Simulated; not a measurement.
# CsCl (Pm-3m): topological invariants

Is CsCl (Pm-3m) topological at this level? Invariants are computed plane by plane.

Method: DFT PBEsol with spin–orbit coupling, plane waves, PAW.

2 further runs of the same task are left out: 2 set aside as unsound or not needed. Runs told in other sessions of the task aren't counted.

### Step 1. The system as given

Symmetry: Pm-3m, No. 221, cubic system. Conventional cell: a = 4.123 Å, b = 4.123 Å, c = 4.123 Å, α = 90.00°, β = 90.00°, γ = 90.00°. Cs (site symmetry m-3m) is surrounded by 8 Cl at 3.57 Å. Around Cl (site symmetry m-3m) lie 8 Cs at 3.57 Å.

As a file:

```
CELL_PARAMETERS angstrom
4.12300 0.00000 0.00000
0.00000 4.12300 0.00000
0.00000 0.00000 4.12300
ATOMIC_POSITIONS crystal
Cs 0.00000 0.00000 0.00000
Cl 0.50000 0.50000 0.50000
```

The cell is the measured one, not relaxed. At PBEsol, without spin–orbit coupling, an earlier run found -0.67 GPa for this cell of 35.044 Å³/atom (8×8×8 mesh), mesh gap 5.06 eV.

### Step 2. Spin-orbit coupling: topological invariants

Contents of input.yaml:

```yaml
crystal:
  lattice:
    - [4.1229998261, 0.0, 0.0]
    - [0.0, 4.1229998261, 0.0]
    - [0.0, 0.0, 4.1229998261]
  atoms:
    - { symbol: Cs, position: [0.0, 0.0, 0.0] }
    - { symbol: Cl, position: [0.5, 0.5, 0.5] }
basis:
  ecutwfc: 420
  ecutrho_ratio: 4
kpoints:
  mp_grid: { grid: [6, 6, 6] }
hamiltonian:
  xc: pbesol
scf:
  occupations: { method: gaussian, width: 0.05 }
output:
  forces: true
  stress: true
  eigenvalues: true
  populations: true
  topological_invariants: true
magnetization:
  noncollinear: true
  spin_orbit: true
```

Launch:

```sh
> dft run input.yaml --threads 4 --pin off --max-ram 9216MiB --backend cpu --events-out ev --progress --plain --runs-dir out
```

Output:

```text
Warning: RAYON_NUM_THREADS=4 ignored (pool sized by the plan → 4); use --threads N
Engine: dft, x86_64-unknown-linux-gnu
Pseudopotentials: kind: paw_fr
Pseudopotential: Cs, paw_fr, valence charge 9, recommended cutoff 420 eV (normal), Cs.paw#standard-fr
Pseudopotential: Cl, paw_fr, valence charge 7, recommended cutoff 420 eV (normal), Cl.paw#standard-fr
Functional definition: PBEsol
  exchange = pbesol_x
  correlation = pbesol_c
non-collinear run that drives no moment, with spin-orbit: no starting moment large enough to seed its density (crystal.atoms[].spin), no starting occupations that ask for one, no magnetisation constraint and no magnetic field, so the semilocal B_xc is pinned to zero
Crystal: 2 atoms, lattice volume = 70.087 Å³
Basis set: ecut = 420 eV, 1357 PW (Γ), exchange–correlation on 60×60×60 points (8 copies of the dense FFT grid, shifted against one another)
Bands: 24, of which v1, the nominal top of the filled ones, is band 16 counted from 1 (15 counted from 0)
Symmetry: 48 space group operations + 48 with time reversal
Magnetic group: BNS 221.93 (UNI 1595), of the structure as read, at distance tolerance 4.1e-5 Å
k-points: 20 of 216
Projection manifold: j_resolved (fully-relativistic pseudo-atomic orbitals)
Non-local potential: Cs, projectors of the file, l = 0: 3, l = 1: 4, l = 2: 4, l = 3: 4
Non-local potential: Cl, projectors of the file, l = 0: 2, l = 1: 4, l = 2: 4
PAW form: soft (Blöchl's): semilocal exchange-correlation on the pseudo side does not see the compensation charge
PAW frozen core: Cs, regenerated for the run's functional, and the local potential with it (the file was generated under x = pbe(κ = 0.804, μ = 0.2195149727645171), c = pbe(β = 0.06672455060314922))
PAW frozen core: Cl, regenerated for the run's functional, and the local potential with it (the file was generated under x = pbe(κ = 0.804, μ = 0.2195149727645171), c = pbe(β = 0.06672455060314922))
PAW one-centre angular grid: Cs, 194 points (default); XC on 64 Gauss nodes
PAW one-centre angular grid: Cl, 110 points (default); XC on 64 Gauss nodes
Initial density: superposition of atomic densities (chi_scale 0.1, normalization cell, long waves kept (reshape's long-wave potential 0.00 eV rms))
Initial wavefunctions: pseudopotential atomic-orbital guess
Functional: x = pbesol(κ = 0.804, μ = 0.12345679012345678), c = pbesol(β = 0.046)
SCF iter   1: F=—  HF=-6655.467431 eV  |F-HF|=—  |Δ(HF+E_count)|=         —  Δρ=4.05e-2  dr2=2.23e0  dr2_m=0.00e0 (ungated)  ethr=3.10e-3  |M|=0.00e0 ∫|m|=0.00e0 μB  |m|>n=0.0e0 m-floor=0.0e0 τ_xc=0.0e0  β_m=0.30  ⟨swp⟩=10.1  Hψ=1614  notcnv=0
preconditioner: auto → none  [insulator: Δε(μ)=3.433 eV  Ē_g=11.478 eV  σ=0.050 eV  W_gap=1.00  n_scr=6 (ndim 8)  ℏωp=16.6 eV  f_vac=0.000  D(μ)=0.00/eV (n_scr^D=0)  ε∞_Penn≈3.1]
SCF iter   2: F=—  HF=-6654.742692 eV  |F-HF|=—  |Δ(HF+E_count)|=   7.25e-1  Δρ=1.06e-2  dr2=1.58e-1  dr2_m=0.00e0 (ungated)  ethr=3.10e-3  |M|=0.00e0 ∫|m|=0.00e0 μB  |m|>n=0.0e0 m-floor=0.0e0 τ_xc=0.0e0  β_m=0.35  ⟨swp⟩=3.0  Hψ=560  notcnv=0  defer=56
SCF iter   3: F=—  HF=-6654.692912 eV  |F-HF|=—  |Δ(HF+E_count)|=   4.98e-2  Δρ=3.76e-3  dr2=1.45e-2  dr2_m=0.00e0 (ungated)  ethr=9.86e-4  |M|=0.00e0 ∫|m|=0.00e0 μB  |m|>n=0.0e0 m-floor=0.0e0 τ_xc=0.0e0  β_m=0.53  ⟨swp⟩=3.9  Hψ=532  notcnv=0  defer=56
SCF iter   4: F=—  HF=-6654.695211 eV  |F-HF|=—  |Δ(HF+E_count)|=   2.30e-3  Δρ=9.50e-4  dr2=6.53e-4  dr2_m=0.00e0 (ungated)  ethr=9.05e-5  |M|=0.00e0 ∫|m|=0.00e0 μB  |m|>n=0.0e0 m-floor=0.0e0 τ_xc=0.0e0  β_m=0.68  ⟨swp⟩=2.0  Hψ=410  notcnv=0  defer=56
SCF iter   5: F=—  HF=-6654.695735 eV  |F-HF|=—  |Δ(HF+E_count)|=   5.24e-4  Δρ=1.32e-4  dr2=1.14e-5  dr2_m=0.00e0 (ungated)  ethr=4.08e-6  |M|=0.00e0 ∫|m|=0.00e0 μB  |m|>n=0.0e0 m-floor=0.0e0 τ_xc=0.0e0  β_m=0.73  ⟨swp⟩=2.0  Hψ=354  notcnv=0  defer=56
SCF iter   6: F=—  HF=-6654.695737 eV  |F-HF|=—  |Δ(HF+E_count)|=   2.08e-6  Δρ=1.54e-5  dr2=1.03e-7  dr2_m=0.00e0 (ungated)  ethr=7.10e-8  |M|=0.00e0 ∫|m|=0.00e0 μB  |m|>n=0.0e0 m-floor=0.0e0 τ_xc=0.0e0  β_m=0.84  ⟨swp⟩=2.3  Hψ=376  notcnv=0  defer=56
SCF iter   7: F=-6654.695737 eV  HF=-6654.695737 eV  |F-HF|=3.71e-9  |Δ(HF+E_count)|=   2.61e-7  Δρ=2.10e-6  dr2=6.34e-9  dr2_m=0.00e0 (ungated)  ethr=6.25e-10  |M|=0.00e0 ∫|m|=0.00e0 μB  |m|>n=0.0e0 m-floor=0.0e0 τ_xc=0.0e0  ⟨swp⟩=11.1  Hψ=1451  notcnv=0
Converged-ψ floor refinement (derivative, response, wavefunction or occupation consumer): ⟨swp⟩=5.8  Hψ=2354  notcnv=0
SCF 1 converged in 7 iterations: F = -6654.695737 eV  dr2 = 6.34e-9
NSCF: frozen V_eff on 10 k-points
SCF converged after 7 iterations
Magnetization: |M| = 0.0000 μB,  M = (+0.0000, +0.0000, +0.0000) μB
Absolute magnetization: 0.0000 μB (∫|m|)
  site 0: m = (+0.0000, +0.0000, +0.0000) μB, |m| = 0.0000 μB  (R = 1.47 Å)
  site 1: m = (+0.0000, +0.0000, +0.0000) μB, |m| = 0.0000 μB  (R = 1.47 Å)
Free energy (F): -6654.695737 eV
Harris-Foulkes:  -6654.695737 eV  (|F-HF|=3.71e-9)
Internal energy: -6654.695737 eV  (E = F + TS)
E sigma→0 (E₀):  -6654.695737 eV
Fermi energy:    5.478088 eV
--- Per-component energies (eV) ---
  E_band       = -55.793452
  E_kinetic    = 303.951935
  E_local      = -426.989038  (includes V_loc(G=0)·N_el)
  E_nonlocal   = 59.973345
  E_hartree    = 137.608303
  E_xc         = -279.526295
  E_vxc        = -248.653362  (∫ρ·V_xc dr)
  E_paw        = -5629.383659  (= ΣΔE_a)
  E_vpaw       = -19.292618  (= ΣTr[D̂ρ^β])
  E_aug_tail   = 0.000093  (compensation charges beyond the density's cutoff)
  E_ewald      = -820.553869
  E_core_change = 0.223448  (= ΣΔE_core)
  E_smearing   = -0.000000  (= −TS)
  E_closure    = 0.000000  (closes the sum)
  Σ components = -6654.695737   (vs F -6654.695737, Δ=0.00e0)
--- Forces (eV/Å), atoms counted from 1 ---
  atom   1  Cs     0.00000000     0.00000000     0.00000000
  atom   2  Cl     0.00000000    -0.00000000    -0.00000000
  max |Σ_I F_I| component: 2.30e-31 eV/Å
--- Stress (GPa, compression-positive) ---
       -0.671824       0.000000      -0.000000
        0.000000      -0.671824       0.000000
       -0.000000       0.000000      -0.671824
  P = ⅓ Tr σ = -0.6718 GPa (-6.718 kbar)
--- Band table (eV; the first three rows and the last of 20) ---
  k-point 0: bands = ["-16.4140", "-16.4140", "-9.2407", "-9.2407", "-4.0634", "-4.0634", "-2.4006", "-2.4006", "-2.4006", "-2.4006", "2.7783", "2.7783", "2.9820", "2.9820", "2.9820", "2.9820", "7.9739", "7.9739", "8.1891", "8.1891", "8.1891", "8.1891", "12.8830", "12.8830"]
  k-point 1: bands = ["-16.3934", "-16.3934", "-9.2512", "-9.2512", "-4.0899", "-4.0899", "-2.4940", "-2.4940", "-2.3595", "-2.3595", "2.5275", "2.5275", "2.8190", "2.8190", "2.9172", "2.9172", "8.3744", "8.3744", "8.5980", "8.5980", "8.8519", "8.8519", "12.6358", "12.6358"]
  k-point 2: bands = ["-16.3514", "-16.3514", "-9.2754", "-9.2754", "-4.1570", "-4.1570", "-2.6311", "-2.6311", "-2.2739", "-2.2739", "1.9562", "1.9562", "2.6921", "2.6921", "2.7815", "2.7815", "8.8643", "8.8643", "9.7591", "9.7591", "10.5200", "10.5200", "12.3802", "12.3802"]
  k-point 19: bands = ["-16.1918", "-16.1918", "-9.0699", "-9.0699", "-4.5294", "-4.5294", "-2.9797", "-2.9797", "-2.9797", "-2.9797", "1.7267", "1.7267", "1.8173", "1.8173", "1.8173", "1.8173", "11.3361", "11.3361", "11.3361", "11.3361", "11.3397", "11.3397", "12.7485", "12.7485"]
--- Löwdin populations: 2 sites ---
  site symbol       q [e]
     0     Cs      8.2054
     1     Cl      7.7071
  spilling = 0.005469 (of n_electrons = 16.000000)
--- Topological invariants of the lowest 16 bands, as many as the electrons (of this functional, at the state reached) ---
  Z2 = 0;(000), z4 = 0
  bands 16 and 17 are separated throughout the zone, as estimated from the states at the SCF's k-points
  smallest direct gap kept (no minimum is searched for): 4.9919 eV, known to 3.6e-4 eV, at k = (0.0000, 0.0000, 0.0000) in reciprocal vectors
  plane       ν
  k1 = 0      0
  k1 = 1/2    0
  k2 = 0      0
  k2 = 1/2    0
  k3 = 0      0
  k3 = 1/2    0
```

Wall time 14 s (4 threads of Intel Xeon at 2.50GHz (Skylake/Cascade Lake), shared host); peak memory 0.72 GiB.

In short: volume 35.044 Å³/atom, pressure -0.67 GPa, mesh gap 4.99 eV.

Invariants of the lowest 16 bands, plane by plane:

```csv
axis,plane,result,index
b1,centre,z2,0
b1,face,z2,0
b2,centre,z2,0
b2,face,z2,0
b3,centre,z2,0
b3,face,z2,0
```

Odd-parity bands at the invariant momenta: (0.00, 0.00, 0.00) 12; (0.00, 0.00, 0.50) 8; (0.00, 0.50, 0.00) 8; (0.00, 0.50, 0.50) 12; (0.50, 0.00, 0.00) 8; (0.50, 0.00, 0.50) 12; (0.50, 0.50, 0.00) 12; (0.50, 0.50, 0.50) 8.

### Step 3. Volume × 1.05, atoms carried along

input.yaml: that of step 2 with these lines changed.

```diff
@@ -2,5 +2,5 @@
   lattice:
-    - [4.1229998261, 0.0, 0.0]
-    - [0.0, 4.1229998261, 0.0]
-    - [0.0, 0.0, 4.1229998261]
+    - [4.1906020024, 0.0, 0.0]
+    - [0.0, 4.1906020024, 0.0]
+    - [0.0, 0.0, 4.1906020024]
   atoms:
```

Launch:

```sh
> dft run input.yaml --threads 4 --pin off --max-ram 9216MiB --backend cpu --events-out ev --progress --plain --runs-dir out
```

Output:

```text
Warning: RAYON_NUM_THREADS=4 ignored (pool sized by the plan → 4); use --threads N
[... 7 set-up lines as earlier in the session ...]
non-collinear run that drives no moment, with spin-orbit: no starting moment large enough to seed its density (crystal.atoms[].spin), no starting occupations that ask for one, no magnetisation constraint and no magnetic field, so the semilocal B_xc is pinned to zero
Crystal: 2 atoms, lattice volume = 73.592 Å³
Basis set: ecut = 420 eV, 1419 PW (Γ), exchange–correlation on 60×60×60 points (8 copies of the dense FFT grid, shifted against one another)
Bands: 24, of which v1, the nominal top of the filled ones, is band 16 counted from 1 (15 counted from 0)
[... 1 set-up line as earlier in the session ...]
Magnetic group: BNS 221.93 (UNI 1595), of the structure as read, at distance tolerance 4.2e-5 Å
k-points: 20 of 216
Projection manifold: j_resolved (fully-relativistic pseudo-atomic orbitals)
[... 10 set-up lines as earlier in the session ...]
SCF iter   1: F=—  HF=-6655.455927 eV  |F-HF|=—  |Δ(HF+E_count)|=         —  Δρ=3.99e-2  dr2=2.28e0  dr2_m=0.00e0 (ungated)  ethr=3.10e-3  |M|=0.00e0 ∫|m|=0.00e0 μB  |m|>n=0.0e0 m-floor=0.0e0 τ_xc=0.0e0  β_m=0.30  ⟨swp⟩=9.1  Hψ=1563  notcnv=0
preconditioner: auto → none  [insulator: Δε(μ)=3.250 eV  Ē_g=11.347 eV  σ=0.050 eV  W_gap=1.00  n_scr=6 (ndim 8)  ℏωp=16.2 eV  f_vac=0.000  D(μ)=0.00/eV (n_scr^D=0)  ε∞_Penn≈3.0]
SCF iter   2: F=—  HF=-6654.719201 eV  |F-HF|=—  |Δ(HF+E_count)|=   7.37e-1  Δρ=1.04e-2  dr2=1.59e-1  dr2_m=0.00e0 (ungated)  ethr=3.10e-3  |M|=0.00e0 ∫|m|=0.00e0 μB  |m|>n=0.0e0 m-floor=0.0e0 τ_xc=0.0e0  β_m=0.35  ⟨swp⟩=3.0  Hψ=560  notcnv=0  defer=56
SCF iter   3: F=—  HF=-6654.670223 eV  |F-HF|=—  |Δ(HF+E_count)|=   4.90e-2  Δρ=3.78e-3  dr2=1.58e-2  dr2_m=0.00e0 (ungated)  ethr=9.96e-4  |M|=0.00e0 ∫|m|=0.00e0 μB  |m|>n=0.0e0 m-floor=0.0e0 τ_xc=0.0e0  β_m=0.52  ⟨swp⟩=3.8  Hψ=522  notcnv=0  defer=56
SCF iter   4: F=—  HF=-6654.673123 eV  |F-HF|=—  |Δ(HF+E_count)|=   2.90e-3  Δρ=9.62e-4  dr2=7.10e-4  dr2_m=0.00e0 (ungated)  ethr=9.90e-5  |M|=0.00e0 ∫|m|=0.00e0 μB  |m|>n=0.0e0 m-floor=0.0e0 τ_xc=0.0e0  β_m=0.68  ⟨swp⟩=2.0  Hψ=417  notcnv=0  defer=56
SCF iter   5: F=—  HF=-6654.673745 eV  |F-HF|=—  |Δ(HF+E_count)|=   6.22e-4  Δρ=1.28e-4  dr2=1.19e-5  dr2_m=0.00e0 (ungated)  ethr=4.44e-6  |M|=0.00e0 ∫|m|=0.00e0 μB  |m|>n=0.0e0 m-floor=0.0e0 τ_xc=0.0e0  β_m=0.73  ⟨swp⟩=2.0  Hψ=353  notcnv=0  defer=56
SCF iter   6: F=—  HF=-6654.673754 eV  |F-HF|=—  |Δ(HF+E_count)|=   9.27e-6  Δρ=1.58e-5  dr2=1.17e-7  dr2_m=0.00e0 (ungated)  ethr=7.41e-8  |M|=0.00e0 ∫|m|=0.00e0 μB  |m|>n=0.0e0 m-floor=0.0e0 τ_xc=0.0e0  β_m=0.84  ⟨swp⟩=2.2  Hψ=380  notcnv=0  defer=56
SCF iter   7: F=-6654.673754 eV  HF=-6654.673754 eV  |F-HF|=3.38e-9  |Δ(HF+E_count)|=   2.98e-7  Δρ=2.11e-6  dr2=6.23e-9  dr2_m=0.00e0 (ungated)  ethr=6.25e-10  |M|=0.00e0 ∫|m|=0.00e0 μB  |m|>n=0.0e0 m-floor=0.0e0 τ_xc=0.0e0  ⟨swp⟩=11.2  Hψ=1456  notcnv=0
Converged-ψ floor refinement (derivative, response, wavefunction or occupation consumer): ⟨swp⟩=6.0  Hψ=2392  notcnv=0
SCF 1 converged in 7 iterations: F = -6654.673754 eV  dr2 = 6.23e-9
NSCF: frozen V_eff on 10 k-points
SCF converged after 7 iterations
Magnetization: |M| = 0.0000 μB,  M = (+0.0000, +0.0000, +0.0000) μB
Absolute magnetization: 0.0000 μB (∫|m|)
  site 0: m = (+0.0000, +0.0000, +0.0000) μB, |m| = 0.0000 μB  (R = 1.50 Å)
  site 1: m = (+0.0000, +0.0000, +0.0000) μB, |m| = 0.0000 μB  (R = 1.50 Å)
Free energy (F): -6654.673754 eV
Harris-Foulkes:  -6654.673754 eV  (|F-HF|=3.38e-9)
Internal energy: -6654.673754 eV  (E = F + TS)
E sigma→0 (E₀):  -6654.673754 eV
Fermi energy:    4.969419 eV
--- Per-component energies (eV) ---
  E_band       = -62.452580
  E_kinetic    = 303.404774
  E_local      = -446.370607  (includes V_loc(G=0)·N_el)
  E_nonlocal   = 59.930521
  E_hartree    = 144.063409
  E_xc         = -279.242863
  E_vxc        = -248.262863  (∫ρ·V_xc dr)
  E_paw        = -5629.365713  (= ΣΔE_a)
  E_vpaw       = -19.280949  (= ΣTr[D̂ρ^β])
  E_aug_tail   = 0.000091  (compensation charges beyond the density's cutoff)
  E_ewald      = -807.316814
  E_core_change = 0.223448  (= ΣΔE_core)
  E_smearing   = -0.000000  (= −TS)
  E_closure    = -0.000000  (closes the sum)
  Σ components = -6654.673754   (vs F -6654.673754, Δ=0.00e0)
--- Forces (eV/Å), atoms counted from 1 ---
  atom   1  Cs     0.00000000    -0.00000000     0.00000000
  atom   2  Cl     0.00000000    -0.00000000     0.00000000
  max |Σ_I F_I| component: 6.74e-31 eV/Å
--- Stress (GPa, compression-positive) ---
       -1.302969       0.000000       0.000000
       -0.000000      -1.302969       0.000000
        0.000000       0.000000      -1.302969
  P = ⅓ Tr σ = -1.3030 GPa (-13.030 kbar)
--- Band table (eV; the first three rows and the last of 20) ---
  k-point 0: bands = ["-16.8876", "-16.8876", "-9.5787", "-9.5787", "-4.5708", "-4.5708", "-2.9028", "-2.9028", "-2.9028", "-2.9028", "2.3849", "2.3849", "2.5739", "2.5739", "2.5739", "2.5739", "7.3646", "7.3646", "7.8323", "7.8323", "7.8323", "7.8323", "12.3070", "12.3070"]
  k-point 1: bands = ["-16.8708", "-16.8708", "-9.5854", "-9.5854", "-4.5953", "-4.5953", "-2.9889", "-2.9889", "-2.8685", "-2.8685", "2.1564", "2.1564", "2.4287", "2.4287", "2.5204", "2.5204", "7.9691", "7.9691", "8.0085", "8.0085", "8.4334", "8.4334", "12.0657", "12.0657"]
  k-point 2: bands = ["-16.8368", "-16.8368", "-9.6010", "-9.6010", "-4.6558", "-4.6558", "-3.1218", "-3.1218", "-2.7976", "-2.7976", "1.6322", "1.6322", "2.3224", "2.3224", "2.4087", "2.4087", "8.4706", "8.4706", "9.1290", "9.1290", "9.9291", "9.9291", "11.7948", "11.7948"]
  k-point 19: bands = ["-16.7051", "-16.7051", "-9.4249", "-9.4249", "-4.9825", "-4.9825", "-3.4220", "-3.4220", "-3.4220", "-3.4220", "1.4420", "1.4420", "1.5338", "1.5338", "1.5338", "1.5338", "10.7233", "10.7233", "10.7233", "10.7233", "10.7283", "10.7283", "12.0998", "12.0998"]
--- Löwdin populations: 2 sites ---
  site symbol       q [e]
     0     Cs      8.2058
     1     Cl      7.7105
  spilling = 0.005232 (of n_electrons = 16.000000)
--- Topological invariants of the lowest 16 bands, as many as the electrons (of this functional, at the state reached) ---
  Z2 = 0;(000), z4 = 0
  bands 16 and 17 are separated throughout the zone, as estimated from the states at the SCF's k-points
  smallest direct gap kept (no minimum is searched for): 4.7907 eV, known to 3.6e-4 eV, at k = (0.0000, 0.0000, 0.0000) in reciprocal vectors
  plane       ν
  k1 = 0      0
  k1 = 1/2    0
  k2 = 0      0
  k2 = 1/2    0
  k3 = 0      0
  k3 = 1/2    0
```

Run time: 16 s. Hardware: 4 threads of Intel Xeon at 2.50GHz (Skylake/Cascade Lake), shared host; peak memory 0.7 GiB.

In short: volume 36.796 Å³/atom, pressure -1.30 GPa, mesh gap 4.79 eV.

Invariants of the lowest 16 bands, plane by plane:

```csv
axis,plane,result,index
b1,centre,z2,0
b1,face,z2,0
b2,centre,z2,0
b2,face,z2,0
b3,centre,z2,0
b3,face,z2,0
```

Odd-parity bands at the invariant momenta: (0.00, 0.00, 0.00) 12; (0.00, 0.00, 0.50) 8; (0.00, 0.50, 0.00) 8; (0.00, 0.50, 0.50) 12; (0.50, 0.00, 0.00) 8; (0.50, 0.00, 0.50) 12; (0.50, 0.50, 0.00) 12; (0.50, 0.50, 0.50) 8.

[end of part 1 of 2]
